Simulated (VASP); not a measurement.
# SnGe7 (Amm2) in VASP: a series of runs

The runs below take SnGe7 through relaxation of cell and atoms, with PBEsol.

All numbers are computed with VASP 6.6.1; they aren't measurements. Logs are shortened: lines on timing, memory, paths and dates and some standing lists are left out, and cuts for length are marked.

## (1) The structure

Symmetry: Amm2, No. 38, orthorhombic system. Conventional cell: a = 4.072 Å, b = 8.144 Å, c = 11.518 Å, α = 90.00°, β = 90.00°, γ = 90.00°. Sn (site symmetry mm2) is surrounded by 4 Ge at 2.49 Å. Ge (site symmetry m) has 4 Ge at 2.49 Å as nearest neighbours. Ge (site symmetry mm2) has 4 Ge at 2.49 Å as nearest neighbours. Ge (site symmetry mm2) is surrounded by 2 Sn at 2.49 Å and 2 Ge at 2.49 Å. Ge (site symmetry m) is surrounded by 1 Sn at 2.49 Å and 3 Ge at 2.49 Å. Around Ge (site symmetry mm2) lie 4 Ge at 2.49 Å.

The cell was built by a generator and needn't be a form met in nature.

## (2) Relaxation of cell and atoms, PBEsol

File INCAR:

```
SYSTEM = SnGe7
PREC     = Accurate       ! precision mode
ENCUT    = 600            ! plane-wave cutoff, eV
EDIFF    = 1E-6           ! SCF threshold, eV
ISMEAR   = 0              ! smearing method
SIGMA    = 0.03           ! smearing width, eV
LREAL    = .False.        ! projectors in reciprocal space
LASPH    = .True.         ! aspherical terms in the spheres
NELM     = 80             ! most SCF steps
ALGO     = Normal         ! electronic algorithm
ISIF     = 3              ! what is computed and relaxed
LWAVE    = .False.        ! write WAVECAR
LCHARG   = .False.        ! write CHGCAR
GGA      = PS             ! functional
IBRION   = 2              ! ionic algorithm
NSW      = 90             ! ionic steps
EDIFFG   = -0.01          ! ionic threshold
KPAR     = 4
```

File KPOINTS:

```
Automatic mesh
0
Gamma
  6 6 6
  0 0 0
```

File POSCAR:

```
SnGe7
1.0
    0.0000000000      5.7589282000     -5.7589282000
    5.7589282000      5.7589282000      0.0000000000
    5.7589282000      0.0000000000     -5.7589282000
Sn Ge
2 14
Direct
    0.5000000000      0.0000000000      0.5000000000
    0.5000000000      0.5000000000      0.5000000000
    0.0000000000      0.0000000000      0.5000000000
    0.0000000000      0.5000000000      0.5000000000
    0.5000000000      0.0000000000      0.0000000000
    0.5000000000      0.5000000000      0.0000000000
    0.0000000000      0.0000000000      0.0000000000
    0.0000000000      0.5000000000      0.0000000000
    0.3750000000      0.3750000000      0.3750000000
    0.3750000000      0.8750000000      0.3750000000
    0.8750000000      0.3750000000      0.3750000000
    0.8750000000      0.8750000000      0.3750000000
    0.3750000000      0.3750000000      0.8750000000
    0.3750000000      0.8750000000      0.8750000000
    0.8750000000      0.3750000000      0.8750000000
    0.8750000000      0.8750000000      0.8750000000
```

Potentials or basis: VASP PAW PBE potentials, release 64 (Sn_d, Ge_d).

Started as:

```console
cat potpaw_PBE.64/Sn_d/POTCAR potpaw_PBE.64/Ge_d/POTCAR > POTCAR
mpirun -np 4 vasp_std > vasp.out
```

OUTCAR:

```text
SYSTEM = SnGe7
   PREC = Accurate
   ENCUT = 600
   EDIFF = 1E-6
   ISMEAR = 0
   LREAL = .False.
   LASPH = .True.
   NELM = 80
   ISIF = 3
   GGA = PS
   IBRION = 2
   NSW = 90
   EDIFFG = -0.01

 ion  position               nearest neighbor table
   1  0.500  0.000  0.500-   9 2.49  10 2.49  12 2.49  14 2.49
   2  0.500  0.500  0.500-   9 2.49  10 2.49  11 2.49  13 2.49
   3  0.000  0.000  0.500-  10 2.49  11 2.49  12 2.49  16 2.49
   4  0.000  0.500  0.500-   9 2.49  11 2.49  12 2.49  15 2.49
   5  0.500  0.000  0.000-  10 2.49  13 2.49  14 2.49  16 2.49
   6  0.500  0.500  0.000-   9 2.49  13 2.49  14 2.49  15 2.49
[... 8 lines left out ...]
  15  0.875  0.375  0.875-   4 2.49   6 2.49   7 2.49   8 2.49
  16  0.875  0.875  0.875-   3 2.49   5 2.49   7 2.49   8 2.49

  LATTYP: Found a face centered cubic cell.
 ALAT       =    11.5178564000

  Lattice vectors:

 A1 = (   0.0000000000,   5.7589282000,  -5.7589282000)
 A2 = (   5.7589282000,   5.7589282000,   0.0000000000)
 A3 = (   5.7589282000,   0.0000000000,  -5.7589282000)

Analysis of symmetry for initial positions (statically):
=====================================================================
 Subroutine PRICEL returns following result:

  LATTYP: Found a base centered orthorhombic cell.
 ALAT       =     8.1443543652
 B/A-ratio  =     1.4142135624
 C/A-ratio  =     0.5000000000

  Lattice vectors:

 A1 = (   2.8794641000,  -2.8794641000,   5.7589282000)
 A2 = (   2.8794641000,  -2.8794641000,  -5.7589282000)
 A3 = (   2.8794641000,   2.8794641000,   0.0000000000)

   2 primitive cells build up your supercell.

 Routine SETGRP: Setting up the symmetry group for a
 face centered cubic supercell.

 Subroutine GETGRP returns: Found  4 space group operations
 (whereof  4 operations were pure point group operations)
 out of a pool of 48 trial point group operations.

The static configuration has the point symmetry C_2v.

Analysis of symmetry for dynamics (positions and initial velocities):
=====================================================================
 Subroutine PRICEL returns following result:

  LATTYP: Found a base centered orthorhombic cell.
 ALAT       =     8.1443543652
 B/A-ratio  =     1.4142135624
 C/A-ratio  =     0.5000000000

  Lattice vectors:

 A1 = (   2.8794641000,  -2.8794641000,   5.7589282000)
 A2 = (   2.8794641000,  -2.8794641000,  -5.7589282000)
 A3 = (   2.8794641000,   2.8794641000,   0.0000000000)

   2 primitive cells build up your supercell.

 Routine SETGRP: Setting up the symmetry group for a
 face centered cubic supercell.

 Subroutine GETGRP returns: Found  4 space group operations
 (whereof  4 operations were pure point group operations)
 out of a pool of 48 trial point group operations.

The dynamic configuration has the point symmetry C_2v.

 Subroutine INISYM returns: Found  4 space group operations
 (whereof  4 operations are pure point group operations),
 and found     2 'primitive' translations

----------------------------------------------------------------------------------------

                                     Primitive cell

  volume of cell :     190.9963

  direct lattice vectors                    reciprocal lattice vectors
     2.879464100 -2.879464100  5.758928200     0.086821711 -0.086821711  0.086821711
     2.879464100 -2.879464100 -5.758928200     0.086821711 -0.086821711 -0.086821711
     2.879464100  2.879464100  0.000000000     0.173643422  0.173643422  0.000000000

  length of vectors
     7.053217778  7.053217778  4.072177183     0.150379615  0.150379615  0.245568882

  position of ions in fractional coordinates (direct lattice)
     0.500000000  0.500000000  0.000000000
     0.000000000  0.500000000  0.500000000
     0.500000000  0.000000000  0.500000000
     0.000000000  0.000000000  0.000000000
     0.625000000  0.375000000  0.500000000
     0.125000000  0.375000000  0.000000000
     0.625000000  0.875000000  0.000000000
     0.125000000  0.875000000  0.500000000
[... 26 lines left out ...]

  Length of vectors
     0.025063269  0.025063269  0.025063269

  Shift w.r.t. Gamma in fractional coordinates (k-lattice)
     0.000000000  0.000000000  0.000000000

 Subroutine IBZKPT returns following result:
 ===========================================

 Found     46 irreducible k-points:

 Following reciprocal coordinates:
            Coordinates               Weight
  0.000000  0.000000  0.000000      1.000000
  0.166667  0.000000  0.000000      4.000000
  0.000000  0.166667  0.000000      4.000000
  0.333333  0.000000  0.000000      4.000000
  0.000000  0.333333  0.000000      4.000000
  0.500000  0.000000  0.000000      2.000000
[... 16 lines left out ...]
  0.166667  0.000000 -0.166667      2.000000
 -0.166667 -0.333333 -0.166667      2.000000
 [... further k-points ...]
   k-points           NKPTS =     46   k-points in BZ     NKDIM =     46   number of bands    NBANDS=    134
   number of dos      NEDOS =    301   number of ions     NIONS =     16
   total plane-waves  NPLWV = 343000
   dimension x,y,z NGX =    70 NGY =   70 NGZ =   70
   dimension x,y,z NGXF=   140 NGYF=  140 NGZF=  140
   ions per type =               2  14
   NGX,Y,Z   is equivalent  to a cutoff of  14.29, 14.29, 14.29 a.u.
   NGXF,Y,Z  is equivalent  to a cutoff of  28.58, 28.58, 28.58 a.u.
 SYSTEM =  SnGe7
   PREC   = accura    normal or accurate (medium, high low for compatibility)
   ISTART =      0    job   : 0-new  1-cont  2-samecut
   ICHARG =      2    charge: 1-file 2-atom 10-const
   ISPIN  =      1    spin polarized calculation?
   LNONCOLLINEAR =      F non collinear calculations
   LSORBIT =      F    spin-orbit coupling
   LASPH  =      T    aspherical Exc in radial PAW
   ENCUT  =  600.0 eV  44.10 Ry    6.64 a.u.  16.27 16.27 16.27*2*pi/ulx,y,z
   NELM   =     80;   NELMIN=  2; NELMDL= -5     # of ELM steps
   EDIFF  = 0.1E-05   stopping-criterion for ELM
   LREAL  =      F    real-space projection
   EDIFFG = -.1E-01   stopping-criterion for IOM
   NSW    =     90    number of steps for IOM
   IBRION =      2    ionic relax: 0-MD 1-quasi-New 2-CG
   NFREE  =      1    steps in history (QN), initial steepest desc. (CG)
   ISIF   =      3    stress and relaxation
   ISYM   =      2    0-nonsym 1-usesym 2-fastsym
   POTIM  = 0.5000    time-step for ionic-motion
   TEBEG  =    0.0;   TEEND  =   0.0 temperature during run
   PSTRESS=    0.0 pullay stress
   NELECT =     224.0000    total number of electrons
   NUPDOWN=      -1.0000    fix difference up-down
   EMIN   =  10.00;   EMAX   =-10.00  energy-range for DOS
   EFERMI =   0.00;   METHOD = LEGACY
   ISMEAR =     0;   SIGMA  =   0.03  broadening in eV -4-tet -1-fermi 0-gaus
   EFERMI_NEDOS =   21; number of points for ismear=-14 and -15
   IALGO  =     38    algorithm
   IMIX   =      4    mixing-type and parameters
     AMIX     =   0.40;   BMIX     =  1.00
     AMIX_MAG =   1.60;   BMIX_MAG =  1.00
  volume/ion in A,a.u.               =      23.87       161.11
  Fermi-wavevector in a.u.,A,eV,Ry     =   1.370269  2.589433 25.546805  1.877637
  Thomas-Fermi vector in A             =   2.496070
   LORBIT       =      0    0 simple, 1 ext, 2 COOP (PROOUT), +10 PAW based schemes
   GGA     = PS    functional components
   LHFCALC =     F    Hartree Fock is set to
   AEXX    =    0.0000 exact exchange contribution
   IVDW    =     0    specifies the selected vdW correction
   LEPSILON=     F    determine dielectric tensor
   LRPA    =     F    only Hartree local field effects (RPA)
 conjugate gradient relaxation of ions
 non-spin polarized calculation
 Gauss-broadening in eV      SIGMA  =   0.03
  energy-cutoff  :      600.00
  volume of cell :      381.99
 maximum number of plane-waves:     12778
 NGX is ok and might be reduce to    70
   NGX = 33   NGY = 33   NGZ = 33

--------------------------------------- Ionic step        1  -------------------------------------------

 number of electron     224.0000038 magnetization

 Free energy of the ion-electron system (eV)
  ---------------------------------------------------
  ext. energy  EPLUGINS =         0.00000000
  ---------------------------------------------------
  free energy    TOTEN  =       -76.62100296 eV

  energy without entropy =      -76.62100200  energy(sigma->0) =      -76.62100248

------------------------ aborting loop because EDIFF is reached ----------------------------------------

  FORCE on cell =-STRESS in cart. coord.  units (eV):
  Direction    XX          YY          ZZ          XY          YZ          ZX
  --------------------------------------------------------------------------------------
  -------------------------------------------------------------------------------------
  Total        3.9633583      3.9633583      3.8214325      0.0533071      0.0000000      0.0000000
  in kB       16.6233644     16.6233644     16.0280904      0.2235840      0.0000000      0.0000000
  external PRESSURE =      16.4249397 kB  Pullay stress =       0.0000000 kB
[... 131 lines left out ...]
  FREE ENERGIE OF THE ION-ELECTRON SYSTEM (eV)
  ---------------------------------------------------
  free  energy   TOTEN  =       -76.9981940075 eV

  energy  without entropy=      -76.9970724423  energy(sigma->0) =      -76.99763322

[... ionic steps 4 to 7 ...]

--------------------------------------- Ionic step        8  -------------------------------------------

 number of electron     223.9999952 magnetization

------------------------ aborting loop because EDIFF is reached ----------------------------------------
[... 95 lines left out ...]
--------------------------------------- Ionic step       10  -------------------------------------------

 number of electron     223.9999949 magnetization

 Free energy of the ion-electron system (eV)
  ---------------------------------------------------
  ext. energy  EPLUGINS =         0.00000000
  ---------------------------------------------------
  free energy    TOTEN  =       -77.04936287 eV

  energy without entropy =      -77.04836439  energy(sigma->0) =      -77.04886363

 E-fermi :   4.8622     XC(G=0):  -9.9168

 val. band max:        4.8618999004   @ k =   0.1667   0.0000  -0.1667
 cond. band min:       4.8710499888   @ k =   0.1667   0.0000   0.0000
 fundamental gap:      0.0091500885
 Fermi energy:         4.8621781977

 k-point     1 :       0.0000    0.0000    0.0000
  band No.  band energies     occupation
      1     -19.9755      2.00000
      2     -19.9717      2.00000
      3     -19.9634      2.00000
      4     -19.9584      2.00000
      5     -19.9532      2.00000
      6     -19.9501      2.00000
[... 3037 lines left out ...]
    123       7.2715      0.00000
    124       7.6230      0.00000

 [... further k-points ...]

 [bands above 124 left out]

------------------------ aborting loop because EDIFF is reached ----------------------------------------

  FORCE on cell =-STRESS in cart. coord.  units (eV):
  Direction    XX          YY          ZZ          XY          YZ          ZX
  --------------------------------------------------------------------------------------
  -------------------------------------------------------------------------------------
  Total        0.0673136      0.0673136      0.0739108     -0.0546981      0.0000000      0.0000000
  in kB        0.2776655      0.2776655      0.3048786     -0.2256271      0.0000000      0.0000000
  external PRESSURE =       0.2867366 kB  Pullay stress =       0.0000000 kB
[... 31 lines left out ...]
  FREE ENERGIE OF THE ION-ELECTRON SYSTEM (eV)
  ---------------------------------------------------
  free  energy   TOTEN  =       -77.0493628659 eV

  energy  without entropy=      -77.0483643923  energy(sigma->0) =      -77.04886363

 reached required accuracy - stopping structural energy minimisation
```

Run time: 2.5 h. Hardware: 4 MPI ranks of Intel Xeon Platinum 8488C (Sapphire Rapids), shared host; peak memory 2.2 GiB.

Results:

* Free energy: -77.0494 eV
* Relaxed volume: 24.28 Å³/atom
* Relaxed cell: a = 8.192 Å, b = 8.179 Å, c = 8.192 Å, α = 60.05°, β = 59.99°, γ = 60.05°
* Space group after relaxing (to 0.05 Å): Amm2 (No. 38)
* Energy gained by relaxing: 26.8 meV/atom
* Ionic steps: 10
* Pressure after relaxing: 0.0 GPa
* Largest force after relaxing: 0.009 eV/Å
* Band gap on the k mesh: 0.01 eV

Forces in eV/Å, atoms in the order of the input:
```
Sn   0.000  0.000  0.009
Sn   0.000  0.000  0.009
Ge   0.001 -0.001 -0.008
Ge   0.001 -0.001 -0.008
Ge  -0.001  0.001 -0.008
Ge  -0.001  0.001 -0.008
Ge   0.000  0.000 -0.005
Ge   0.000  0.000 -0.005
Ge   0.000  0.000  0.002
Ge   0.000  0.000  0.002
Ge   0.000  0.000  0.005
Ge   0.000  0.000  0.005
Ge   0.000  0.000  0.005
Ge   0.000  0.000  0.005
Ge   0.000  0.000  0.001
Ge   0.000  0.000  0.001
```

Step by step:
```tsv
step	energy change (eV)	largest force (eV/Å)	pressure (GPa)	volume (Å³)
1	0.0000	1.5541	1.64	381.99
2	-0.3752	0.4296	-1.02	395.68
3	-0.3772	0.3497	-1.17	396.80
4	-0.4268	0.0586	0.02	388.13
5	-0.4269	0.0574	0.06	388.24
6	-0.4269	0.0551	0.03	388.49
7	-0.4280	0.0374	0.01	388.54
8	-0.4280	0.0336	-0.02	388.56
9	-0.4284	0.0119	0.00	388.41
10	-0.4284	0.0094	0.03	388.41
```

Final structure:
```
Sn Ge
1.0
    -0.00414    5.78747   -5.79808
     5.78333    5.78333    0.00000
     5.78747   -0.00414   -5.79808
Sn Ge
2 14
Direct
  0.50044 0.99956 0.50044
  0.50044 0.49956 0.50044
  0.00028 0.00012 0.49949
  0.00028 0.50012 0.49949
  0.49949 0.00012 0.00028
  0.49949 0.50012 0.00028
  0.00045 0.99955 0.00045
  0.00045 0.49955 0.00045
  0.36546 0.38454 0.36546
  0.36546 0.88454 0.36546
  0.88843 0.37076 0.37006
  0.88843 0.87076 0.37006
  0.37006 0.37076 0.88843
  0.37006 0.87076 0.88843
  0.87539 0.37461 0.87539
  0.87539 0.87461 0.87539
```

Caveat: the PAW data sets were made with another functional, which shifts forces and pressure a little; spin-orbit coupling is left out, which moves the levels of the heavy elements. Expect the measured gap to be larger: semilocal functionals such as PBEsol lack the derivative discontinuity.

[end of part 1 of 2]
